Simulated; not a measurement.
# Heating and cooling a random packing of Ti$_{19}$Al$_{5}$

A packing of 24 atoms, thrown in at random and pushed apart as soft spheres with like charges further apart (5 Al, 19 Ti) went through Langevin stages in a fixed cell of 18.43 Å³/atom, at one k point, without spin and with a Fermi–Dirac width of kT (0.05 eV at least). These are results of an electronic-structure code, DFT PBE, scalar-relativistic, plane waves, PAW, not measurements.

```json
{"thermostat (K)": "2510", "duration (fs)": "72", "friction (1/fs)": "0.030", "cutoff (eV)": "320", "mean T (K)": "2431", "mean P (GPa)": "1.9", "mean square displacement (Å²)": "0.21"}
{"thermostat (K)": "2510", "duration (fs)": "144", "friction (1/fs)": "0.005", "cutoff (eV)": "420", "mean T (K)": "2304", "mean P (GPa)": "2.1", "mean square displacement (Å²)": "0.70"}
{"thermostat (K)": "1810", "duration (fs)": "147", "friction (1/fs)": "0.005", "cutoff (eV)": "420", "mean T (K)": "1835", "mean P (GPa)": "1.7", "mean square displacement (Å²)": "0.69"}
{"thermostat (K)": "1000", "duration (fs)": "171", "friction (1/fs)": "0.015", "cutoff (eV)": "420", "mean T (K)": "993", "mean P (GPa)": "-1.7", "mean square displacement (Å²)": "0.42"}
{"thermostat (K)": "300", "duration (fs)": "99", "friction (1/fs)": "0.015", "cutoff (eV)": "420", "mean T (K)": "431", "mean P (GPa)": "-3.7", "mean square displacement (Å²)": "0.11"}
```

Means run over the second half of a stage; pressure includes the kinetic part; displacements count from the stage's start, the atoms' common shift taken off. In so short a run the atoms moved about a bond length or less in the hot stages, so this is an annealed packing, not a quenched equilibrium liquid.

Cell and atoms were then relaxed on coarser meshes and computed once more: Cutoff 420 eV; k points 4×4×4 on the computed 24-atom cell (Γ-centred); Gaussian smearing, width 0.10 eV; no spin polarisation.

What structure is left?

One draw of many: 16.95 Å³/atom with no gap on the mesh, 0.18 eV/atom below the elements' standard states (static lattices, no corrections for gases) (a packing that fell into a crystal (C2 at 0.1 Å)).

Counting as bonded all pairs within 1.3 times the summed covalent radii:

```
atom → neighbour mean count mean length (Å) spread (Å)
         Al → Al        0.80             2.82        0.00
         Al → Ti       11.20             2.87        0.07
         Ti → Al        2.95             2.87        0.07
         Ti → Ti       11.58             3.12        0.43
```

Angles between all pairs of such bonds at an atom (mean ± spread): 97 ± 34° at Al, 96 ± 35° at Ti.

```xyz
24
Lattice="7.4338 0.3000 0.2670 0.2879 7.3939 0.2917 0.2618 0.2958 7.4323" Properties=species:S:1:pos:R:3 pbc="T T T"
Ti    6.7446    2.9618    2.4082
Ti    2.7833    1.7584    3.4487
Ti    6.9880    6.8074    6.2822
Ti    3.0760    3.0034    5.9970
Ti    0.5496    6.1854    1.2215
Ti    1.5611    1.3973    0.8464
Ti    4.1533    2.6470    1.1816
Ti    1.9084    3.9714    2.0952
Ti    6.6560    2.0183    7.2873
Ti    6.7157    5.5470    3.7449
Ti    1.8608    5.2791    4.6928
Ti    4.4141    6.5158    5.0484
Ti    1.8718    0.4415    5.6864
Ti    3.1548    6.5464    2.4458
Ti    5.4562    0.4066    2.1095
Ti    0.5266    2.6925    4.7194
Ti    5.4229    1.7284    4.7138
Ti    3.0806    5.5957    7.2859
Ti    5.4369    5.2392    1.1904
Al    4.2944    4.1094    3.5861
Al    0.6804    4.1289    7.1431
Al    0.4094    0.2744    3.3033
Al    5.6346    4.2660    6.0658
Al    4.2677    0.5716    7.1413
```

The final mesh leaves forces up to 0.12 eV/Å and stresses up to 0.3 GPa: the relaxation ran on a coarser mesh, so the cell's shape, its bonds and its energy belong partly to that mesh.

The relaxation stopped before its thresholds.

Cost: 6 runs of about 81 core-minutes in all (earlier runs that led there not counted), on Intel Xeon Processor @ 2.50GHz (Skylake/Cascade Lake) (shared hosts).